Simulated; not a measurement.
# YbSn: a line through an energy map

How does the energy of YbSn (P4/mmm, No. 123; 2 atoms in the cell) vary with amplitude of mode 4 (101 cm⁻¹), at amplitude of mode 6 (133 cm⁻¹) = −0.048 Å?

Program: an electronic-structure code. Level of theory: DFT PBEsol, scalar-relativistic, plane waves, PAW. These are calculated values, not measurements.

1 further run of the same task is left out (set aside as unsound or not needed).

## (1) Starting point

It takes space group P4/mmm (No. 123, tetragonal). Conventional cell: a = 3.399 Å, b = 3.399 Å, c = 4.399 Å, α = 90.00°, β = 90.00°, γ = 90.00°. Yb (site symmetry 4/mmm) has 8 Sn at 3.26 Å and 4 Yb at 3.40 Å as nearest neighbours. Sn (site symmetry 4/mmm) is surrounded by 8 Yb at 3.26 Å and 4 Sn at 3.40 Å.

Coordinates:

```
Yb Sn
1.0
     3.39880    0.00000    0.00000
     0.00000    3.39880    0.00000
     0.00000    0.00000    4.39898
Yb Sn
1 1
Cartesian
  0.0000 0.0000 0.0000
  1.6994 1.6994 2.1995
```

It is the result of an earlier relaxation at this level (volume 25.41 Å³/atom; gap on the mesh: none (metal)).

## (2) What is varied

The energy is mapped over two normal modes frozen in (zone-centre modes of the cell shown).

The axes are (1) amplitude of mode 4 (101 cm⁻¹), largest displacement: 9 values from −0.201 Å; (2) amplitude of mode 6 (133 cm⁻¹), largest displacement: 9 values from −0.096 Å.

Nothing else is relaxed (the cell and all other modes fixed). Energies count from the relaxed high-symmetry cell. Points are written as (first, second).

The modes come from a phonon run on the reference cell, made beforehand.

The patterns, per unit of each coordinate (Å):

```
atom      x1     y1     z1     x2     y2      z2
 Yb1  -0.686  0.000  0.000  0.000  0.000  -0.686
 Sn2   1.000  0.000  0.000  0.000  0.000   1.000
```

## (3) Point (−0.201 Å, −0.048 Å)

Contents of input.yaml:

```yaml
crystal:
  lattice:
    - [3.3987954699, 0.0, 0.0]
    - [0.0, 3.3987954699, 0.0]
    - [0.0, 0.0, 4.3989803339]
  atoms:
    - { symbol: Yb, position: [0.0405684097, 0.0, 0.0074852476] }
    - { symbol: Sn, position: [0.4408614017, 0.5, 0.4890883804] }
basis:
  ecutwfc: 420
kpoints:
  mp_grid: { grid: [14, 14, 10] }
hamiltonian:
  xc: pbesol
scf:
  occupations: { method: gaussian, width: 0.15 }
output:
  forces: true
  stress: true
  eigenvalues: true
```

Launch:

```sh
$ dft run input.yaml --threads 2 --pin off --max-ram 5120MiB --backend cpu --events-out ev --progress --plain --runs-dir out
```

Log, cut to the lines that bear on the results:

```text
Warning: RAYON_NUM_THREADS=2 ignored (pool sized by the plan → 2); use --threads N
[...]
Pseudopotentials: kind: paw
Pseudopotential: Yb, paw, valence charge 24, recommended cutoff 420 eV (normal), Yb.paw
Pseudopotential: Sn, paw, valence charge 14, recommended cutoff 420 eV (normal), Sn.paw
Functional definition: PBEsol
[...]
Crystal: 2 atoms, lattice volume = 50.816 Å³
Basis set: ecut = 420 eV, 1011 PW (Γ), exchange–correlation on 48×48×60 points (8 copies of the dense FFT grid, shifted against one another)
Bands: 23, of which v1, the nominal top of the filled ones, is band 19 counted from 1 (18 counted from 0)
Symmetry: 2 space group operations
Space group: Pm (ITA 6), of the structure as read, at distance tolerance 3.7e-5 Å
k-points: 576 of 1960 (time reversal used)
[...]
SCF iter   1: F=—  HF=-19627.516270 eV  |F-HF|=—  |Δ(HF+E_count)|=         —  Δρ=3.81e-3  dr2=4.89e-3  ethr=1.77e-3  ⟨swp⟩=5.9  Hψ=59272  notcnv=0
[...]
SCF iter   8: F=-19627.512792 eV  HF=-19627.512792 eV  |F-HF|=2.45e-8  |Δ(HF+E_count)|=   3.73e-8  Δρ=4.40e-6  dr2=1.09e-8  ethr=2.19e-10  ⟨swp⟩=5.8  Hψ=63391  notcnv=0
[...]
SCF converged after 8 iterations
Free energy (F): -19627.512792 eV
[...]
E sigma→0 (E₀):  -19627.504473 eV
Entropy (-TS):   -0.016639 eV (-8.319 meV/atom)
Fermi energy:    13.549182 eV
[...]
--- Forces (eV/Å), atoms counted from 1 ---
  atom   1  Yb    -0.87172654     0.00000000    -0.44201253
  atom   2  Sn     0.87171902     0.00000000     0.44201905
[...]
--- Stress (GPa, compression-positive) ---
        0.474743       0.000000       1.042718
        0.000000       1.553072       0.000000
        1.042719       0.000000       2.342476
  P = ⅓ Tr σ = 1.4568 GPa (14.568 kbar)
--- Band table (eV; the first three rows and the last of 576) ---
  k-point 0: bands = ["-37.9684", "-10.3550", "-10.1622", "-10.1615", "-7.6027", "-7.4670", "-7.4585", "-7.4424", "-7.4297", "3.7928", "12.4623", "12.7698", "13.0226", "13.0750", "13.0760", "13.0827", "13.1033", "13.1123", "13.5602", "14.0007", "17.1773", "17.5285", "18.4986"]
[...]
```

Run time: 27 s. Hardware: 2 threads of Intel Xeon at 2.60GHz (Ice Lake), shared host; peak memory 0.88 GiB.

On the map this point reads 166 meV.

## (4) The run at (−0.151 Å, −0.048 Å)

input.yaml: that of step 3 with these lines changed.

```diff
@@ -6,4 +6,4 @@
   atoms:
-    - { symbol: Yb, position: [0.0405684097, 0.0, 0.0074852476] }
-    - { symbol: Sn, position: [0.4408614017, 0.5, 0.4890883804] }
+    - { symbol: Yb, position: [0.0304363989, 0.0, 0.0074852476] }
+    - { symbol: Sn, position: [0.4556313402, 0.5, 0.4890883804] }
 basis:
```

Launch:

```sh
$ dft run input.yaml --threads 2 --pin off --max-ram 5120MiB --backend cpu --events-out ev --progress --plain --runs-dir out
```

Log, cut to the lines that bear on the results:

```text
Warning: RAYON_NUM_THREADS=2 ignored (pool sized by the plan → 2); use --threads N
[...]
Pseudopotentials: kind: paw
Pseudopotential: Yb, paw, valence charge 24, recommended cutoff 420 eV (normal), Yb.paw
Pseudopotential: Sn, paw, valence charge 14, recommended cutoff 420 eV (normal), Sn.paw
Functional definition: PBEsol
[...]
Crystal: 2 atoms, lattice volume = 50.816 Å³
Basis set: ecut = 420 eV, 1011 PW (Γ), exchange–correlation on 48×48×60 points (8 copies of the dense FFT grid, shifted against one another)
Bands: 23, of which v1, the nominal top of the filled ones, is band 19 counted from 1 (18 counted from 0)
Symmetry: 2 space group operations
Space group: Pm (ITA 6), of the structure as read, at distance tolerance 3.7e-5 Å
k-points: 576 of 1960 (time reversal used)
[...]
SCF iter   1: F=—  HF=-19627.581680 eV  |F-HF|=—  |Δ(HF+E_count)|=         —  Δρ=4.26e-3  dr2=6.73e-3  ethr=1.77e-3  ⟨swp⟩=5.9  Hψ=58927  notcnv=0
[...]
SCF iter   8: F=-19627.577926 eV  HF=-19627.577926 eV  |F-HF|=7.75e-9  |Δ(HF+E_count)|=   5.29e-8  Δρ=3.71e-6  dr2=9.68e-9  ethr=1.97e-10  ⟨swp⟩=5.9  Hψ=63398  notcnv=0
[...]
SCF converged after 8 iterations
Free energy (F): -19627.577926 eV
[...]
E sigma→0 (E₀):  -19627.569876 eV
Entropy (-TS):   -0.016098 eV (-8.049 meV/atom)
Fermi energy:    13.564124 eV
[...]
--- Forces (eV/Å), atoms counted from 1 ---
  atom   1  Yb    -0.66552918     0.00000000    -0.41048941
  atom   2  Sn     0.66552146     0.00000000     0.41049807
[...]
--- Stress (GPa, compression-positive) ---
        0.375170       0.000000       0.796876
        0.000000       0.976296       0.000000
        0.796877       0.000000       1.248130
  P = ⅓ Tr σ = 0.8665 GPa (8.665 kbar)
--- Band table (eV; the first three rows and the last of 576) ---
  k-point 0: bands = ["-37.9576", "-10.3366", "-10.1508", "-10.1506", "-7.5955", "-7.4604", "-7.4506", "-7.4322", "-7.4249", "3.7969", "12.4739", "12.7993", "13.0402", "13.0895", "13.0903", "13.1062", "13.1197", "13.1241", "13.5771", "14.0697", "17.1902", "17.4087", "18.5332"]
[...]
```

Wall time 31 s (2 threads of Intel Xeon at 2.60GHz (Ice Lake), shared host); peak memory 0.88 GiB.

That is 101 meV from the zero.

## (5) Grid point (−0.101 Å, −0.048 Å)

input.yaml: that of step 4 with these lines changed.

```diff
@@ -6,4 +6,4 @@
   atoms:
-    - { symbol: Yb, position: [0.0304363989, 0.0, 0.0074852476] }
-    - { symbol: Sn, position: [0.4556313402, 0.5, 0.4890883804] }
+    - { symbol: Yb, position: [0.0202842048, 0.0, 0.0074852476] }
+    - { symbol: Sn, position: [0.4704307008, 0.5, 0.4890883804] }
 basis:
```

Launch:

```sh
$ dft run input.yaml --threads 2 --pin off --max-ram 5120MiB --backend cpu --events-out ev --progress --plain --runs-dir out
```

Log, cut to the lines that bear on the results:

```text
Warning: RAYON_NUM_THREADS=2 ignored (pool sized by the plan → 2); use --threads N
[...]
Pseudopotentials: kind: paw
Pseudopotential: Yb, paw, valence charge 24, recommended cutoff 420 eV (normal), Yb.paw
Pseudopotential: Sn, paw, valence charge 14, recommended cutoff 420 eV (normal), Sn.paw
Functional definition: PBEsol
[...]
Crystal: 2 atoms, lattice volume = 50.816 Å³
Basis set: ecut = 420 eV, 1011 PW (Γ), exchange–correlation on 48×48×60 points (8 copies of the dense FFT grid, shifted against one another)
Bands: 23, of which v1, the nominal top of the filled ones, is band 19 counted from 1 (18 counted from 0)
Symmetry: 2 space group operations
Space group: Pm (ITA 6), of the structure as read, at distance tolerance 3.7e-5 Å
k-points: 576 of 1960 (time reversal used)
[...]
SCF iter   1: F=—  HF=-19627.629332 eV  |F-HF|=—  |Δ(HF+E_count)|=         —  Δρ=4.72e-3  dr2=8.85e-3  ethr=1.77e-3  ⟨swp⟩=5.9  Hψ=58684  notcnv=0
[...]
SCF iter   8: F=-19627.625248 eV  HF=-19627.625248 eV  |F-HF|=5.48e-9  |Δ(HF+E_count)|=   3.91e-8  Δρ=3.06e-6  dr2=6.66e-9  ethr=1.39e-10  ⟨swp⟩=5.6  Hψ=61357  notcnv=0
[...]
SCF converged after 8 iterations
Free energy (F): -19627.625248 eV
[...]
E sigma→0 (E₀):  -19627.617443 eV
Entropy (-TS):   -0.015610 eV (-7.805 meV/atom)
Fermi energy:    13.575348 eV
[...]
--- Forces (eV/Å), atoms counted from 1 ---
  atom   1  Yb    -0.44909985     0.00000000    -0.38755003
  atom   2  Sn     0.44909571     0.00000000     0.38755847
[...]
--- Stress (GPa, compression-positive) ---
        0.295749       0.000000       0.538111
        0.000000       0.561186       0.000000
        0.538111       0.000000       0.455611
  P = ⅓ Tr σ = 0.4375 GPa (4.375 kbar)
--- Band table (eV; the first three rows and the last of 576) ---
  k-point 0: bands = ["-37.9493", "-10.3228", "-10.1422", "-10.1422", "-7.5902", "-7.4555", "-7.4448", "-7.4247", "-7.4214", "3.7999", "12.4823", "12.8222", "13.0537", "13.1005", "13.1009", "13.1239", "13.1320", "13.1326", "13.5902", "14.1284", "17.2004", "17.3047", "18.5593"]
[...]
```

It took 28 s on 2 threads of Intel Xeon at 2.60GHz (Ice Lake), shared host; peak memory 0.88 GiB.

That is 53 meV from the zero.

## (6) The run at (−0.050 Å, −0.048 Å)

input.yaml: that of step 5 with these lines changed.

```diff
@@ -6,4 +6,4 @@
   atoms:
-    - { symbol: Yb, position: [0.0202842048, 0.0, 0.0074852476] }
-    - { symbol: Sn, position: [0.4704307008, 0.5, 0.4890883804] }
+    - { symbol: Yb, position: [0.0101521941, 0.0, 0.0074852476] }
+    - { symbol: Sn, position: [0.4852006393, 0.5, 0.4890883804] }
 basis:
```

Launch:

```sh
$ dft run input.yaml --threads 2 --pin off --max-ram 5120MiB --backend cpu --events-out ev --progress --plain --runs-dir out
```

Log, cut to the lines that bear on the results:

```text
Warning: RAYON_NUM_THREADS=2 ignored (pool sized by the plan → 2); use --threads N
[...]
Pseudopotentials: kind: paw
Pseudopotential: Yb, paw, valence charge 24, recommended cutoff 420 eV (normal), Yb.paw
Pseudopotential: Sn, paw, valence charge 14, recommended cutoff 420 eV (normal), Sn.paw
Functional definition: PBEsol
[...]
Crystal: 2 atoms, lattice volume = 50.816 Å³
Basis set: ecut = 420 eV, 1011 PW (Γ), exchange–correlation on 48×48×60 points (8 copies of the dense FFT grid, shifted against one another)
Bands: 23, of which v1, the nominal top of the filled ones, is band 19 counted from 1 (18 counted from 0)
Symmetry: 2 space group operations
Space group: Pm (ITA 6), of the structure as read, at distance tolerance 3.7e-5 Å
k-points: 576 of 1960 (time reversal used)
[...]
SCF iter   1: F=—  HF=-19627.658301 eV  |F-HF|=—  |Δ(HF+E_count)|=         —  Δρ=5.07e-3  dr2=1.06e-2  ethr=1.77e-3  ⟨swp⟩=5.9  Hψ=58243  notcnv=0
[...]
SCF iter   8: F=-19627.653870 eV  HF=-19627.653870 eV  |F-HF|=3.77e-9  |Δ(HF+E_count)|=   3.70e-8  Δρ=2.78e-6  dr2=5.30e-9  ethr=1.27e-10  ⟨swp⟩=5.5  Hψ=60773  notcnv=0
[...]
SCF converged after 8 iterations
Free energy (F): -19627.653870 eV
[...]
E sigma→0 (E₀):  -19627.646227 eV
Entropy (-TS):   -0.015288 eV (-7.644 meV/atom)
Fermi energy:    13.582219 eV
[...]
--- Forces (eV/Å), atoms counted from 1 ---
  atom   1  Yb    -0.22643594     0.00000000    -0.37363694
  atom   2  Sn     0.22643427     0.00000000     0.37364540
[...]
--- Stress (GPa, compression-positive) ---
        0.245017       0.000000       0.271472
        0.000000       0.311349       0.000000
        0.271472       0.000000      -0.023021
  P = ⅓ Tr σ = 0.1778 GPa (1.778 kbar)
--- Band table (eV; the first three rows and the last of 576) ---
  k-point 0: bands = ["-37.9441", "-10.3142", "-10.1370", "-10.1370", "-7.5870", "-7.4525", "-7.4413", "-7.4201", "-7.4193", "3.8016", "12.4873", "12.8368", "13.0623", "13.1072", "13.1074", "13.1352", "13.1376", "13.1394", "13.5986", "14.1679", "17.2070", "17.2343", "18.5755"]
[...]
```

It took 25 s on 2 threads of Intel Xeon at 2.60GHz (Ice Lake), shared host; peak memory 0.88 GiB.

That is 25 meV from the zero.

## (7) Point (0.000 Å, −0.048 Å)

input.yaml: that of step 6 with these lines changed.

```diff
@@ -6,4 +6,4 @@
   atoms:
-    - { symbol: Yb, position: [0.0101521941, 0.0, 0.0074852476] }
-    - { symbol: Sn, position: [0.4852006393, 0.5, 0.4890883804] }
+    - { symbol: Yb, position: [0.0, 0.0, 0.0074852476] }
+    - { symbol: Sn, position: [0.5, 0.5, 0.4890883804] }
 basis:
@@ -20 +20,5 @@
   eigenvalues: true
+  write_density: true
+  write_potential: true
+  elf: true
+  volumetric_format: npy
```

Launch:

```sh
$ dft run input.yaml --threads 2 --pin off --max-ram 5120MiB --backend cpu --events-out ev --progress --plain --runs-dir out
```

Log, cut to the lines that bear on the results:

```text
Warning: RAYON_NUM_THREADS=2 ignored (pool sized by the plan → 2); use --threads N
[...]
Pseudopotentials: kind: paw
Pseudopotential: Yb, paw, valence charge 24, recommended cutoff 420 eV (normal), Yb.paw
Pseudopotential: Sn, paw, valence charge 14, recommended cutoff 420 eV (normal), Sn.paw
Functional definition: PBEsol
[...]
Crystal: 2 atoms, lattice volume = 50.816 Å³
Basis set: ecut = 420 eV, 1011 PW (Γ), exchange–correlation on 48×48×60 points (8 copies of the dense FFT grid, shifted against one another)
Bands: 23, of which v1, the nominal top of the filled ones, is band 19 counted from 1 (18 counted from 0)
Symmetry: 8 space group operations
Space group: P4mm (ITA 99), of the structure as read, at distance tolerance 3.7e-5 Å
k-points: 216 of 1960 (time reversal used)
[...]
SCF iter   1: F=—  HF=-19627.668129 eV  |F-HF|=—  |Δ(HF+E_count)|=         —  Δρ=5.21e-3  dr2=1.14e-2  ethr=1.77e-3  ⟨swp⟩=5.8  Hψ=21647  notcnv=0
[...]
SCF iter   8: F=-19627.663484 eV  HF=-19627.663484 eV  |F-HF|=3.07e-9  |Δ(HF+E_count)|=   4.14e-8  Δρ=2.74e-6  dr2=5.03e-9  ethr=1.25e-10  ⟨swp⟩=9.6  Hψ=38700  notcnv=0
[...]
SCF converged after 8 iterations
Free energy (F): -19627.663484 eV
[...]
E sigma→0 (E₀):  -19627.655895 eV
Entropy (-TS):   -0.015178 eV (-7.589 meV/atom)
Fermi energy:    13.584530 eV
[...]
--- Forces (eV/Å), atoms counted from 1 ---
  atom   1  Yb    -0.00000000     0.00000000    -0.36895417
  atom   2  Sn    -0.00000000     0.00000000     0.36896131
[...]
--- Stress (GPa, compression-positive) ---
        0.227583       0.000000      -0.000000
        0.000000       0.227583       0.000000
       -0.000000       0.000000      -0.183712
  P = ⅓ Tr σ = 0.0905 GPa (0.905 kbar)
--- Band table (eV; the first three rows and the last of 216) ---
  k-point 0: bands = ["-37.9424", "-10.3113", "-10.1352", "-10.1352", "-7.5859", "-7.4515", "-7.4401", "-7.4186", "-7.4186", "3.8022", "12.4890", "12.8418", "13.0652", "13.1095", "13.1095", "13.1393", "13.1393", "13.1416", "13.6014", "14.1820", "17.2093", "17.2093", "18.5810"]
[...]
```

It took 15 s on 2 threads of Intel Xeon at 2.60GHz (Ice Lake), shared host; peak memory 0.56 GiB.

Density in a lattice plane of the grid's cell (edges 3.40 and 4.40 Å, at 0.000 of the third edge), which holds Yb.

Ten even steps from '0' (0.07 e/Å³) to '9' (40.84 e/Å³):
```
753100000000000135
321000000000000012
100000000000000000
000000000000000000
000000000000000000
000000000000000000
000000000000000000
000000000000000000
000000000000000000
000000000000000000
000000000000000000
000000000000000000
000000000000000000
000000000000000000
000000000000000000
000000000000000000
110000000000000001
432000000000000023
863100000000000136
984200000000000248
```
Columns run along the first of these edges and rows up along the second, over one cell in 18 and 20 even steps from the bottom left corner. Atoms in the plane (fractional): Yb at (0.00, 0.01).

ELF in the same plane.

Ten even steps from ' ' (0.06) to '@' (0.80):
```
%%@@@@@@##==..          ..==##@@@@@@
@@@@@@%%**--              --**%%@@@@
%%%%##**--..    ......    ..--**##%%
++++==::..    ..::::::..    ..::==++
......      ..::------::..      ....
          ..::--======--::..        
        ..::--==========--::..      
    ....::----==========----::....  
......::::----==========----::::....
......::------==========------::....
......::::--==============--::::....
      ..::----==========----::..    
        ..::--==========--::..      
          ..::--======--::..        
::::..      ..::--==--::..      ..::
****++--..    ..::::::..    ..--++**
@@@@%%**==..    ......    ..==**%%@@
@@@@@@%%**--..          ..--**%%@@@@
%%@@@@@@##==..          ..==##@@@@@@
##%%@@@@%%==..          ..==%%@@@@%%
```
Columns run along the first of these edges and rows up along the second, over one cell in 18 and 20 even steps from the bottom left corner. Atoms in the plane (fractional): Yb at (0.00, 0.01).

Both are smooth fields of the valence electrons: close to the nuclei they are not physical.

Outside the cores ELF peaks at 0.60 beside Sn, off the lines to its neighbours, 1.5 Å from Sn.

That is 15 meV from the zero.

## (8) Results

| amplitude of mode 4 (101 cm⁻¹), largest displacement (Å) | step | energy (meV) | slope (meV per Å) | pressure (GPa) | largest force on an atom (eV/Å) |
| --- | --- | --- | --- | --- | --- |
| −0.201 | 3 | 166 | −1470 | 1.46 | 0.98 |
| −0.151 | 4 | 101 | −1122 | 0.87 | 0.78 |
| −0.101 | 5 | 53 | −757 | 0.44 | 0.59 |
| −0.050 | 6 | 25 | −382 | 0.18 | 0.44 |
| 0.000 | 7 | 15 | 0 | 0.09 | 0.37 |
| 0.050 | – | 25 | 382 | 0.18 | 0.44 |
| 0.101 | – | 53 | 757 | 0.44 | 0.59 |
| 0.151 | – | 101 | 1122 | 0.87 | 0.78 |
| 0.201 | – | 166 | 1470 | 1.46 | 0.98 |

Energies count from the relaxed high-symmetry cell. Rows without a step come from runs not printed here or follow by symmetry. Slopes come from the forces (and the stress, where the cell changes), not from differences of energies.

In words: Along the line the energy is lowest at 0.000 Å, 15 meV from the zero. A fit to energies and slopes at the lowest point and its two neighbours puts the minimum at 0.0000 Å, with a curvature of about 7600 meV per Å². The highest point computed, at −0.201 Å, lies 151 meV above the lowest. This is one cut through a surface in two coordinates; the map's lowest point lies off it. The runs treat Yb without spin-orbit coupling.
